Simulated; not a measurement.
Stability checks on a candidate for TlI

It was reached by relaxing an invented guess, and it needn't be the stable form of this composition.

Level of theory: DFT PBE, scalar-relativistic, plane waves, PAW. Cutoff 420 eV, Γ-centred 6×6×6 mesh (2-atom cell), Gaussian smearing of 0.02 eV, no spin polarisation.

```xyz
2
Lattice="0.0000 3.9727 3.9727 3.9727 0.0000 3.9727 3.9727 3.9727 0.0000" Properties=species:S:1:pos:R:3 pbc="T T T"
Tl    0.0000    0.0000    0.0000
I     1.9863    1.9863    1.9863
```

Energies over the elements count from the elements' standard structures at the same level, with no fitted energy shifts.

Question: These tests were run: energy against the elements; phonons on a 2×2×2 q mesh. What do they show?

Answer:

```
                       test                         result
energy against the elements                 −0.602 eV/atom
  phonons on a 2×2×2 q mesh  no imaginary mode on the mesh
```

It fails none of these tests. Whether a mixture of other phases lies lower isn't tested here.

These runs have no spin–orbit coupling, which can matter for I and Tl. The reference form of I is held partly by dispersion forces, which this level lacks. The run for the phonons used a 6×6×6 k mesh. Another cell of TlI relaxed alike, in P-6m2, lies 50 meV/atom lower, so this cell isn't the stable form at this level.

Wall time of the runs, where recorded: PBE single point (2 atoms), 1.1 s; PBE cell relaxation (3 runs, 2 atoms), 9 to 14 s each; PBE phonon run, 1.7 min. They ran on one thread of Arm Neoverse V2. The times give a sense of scale, and aren't a controlled comparison. The hosts were shared, so the times are rough. The program was a development build.
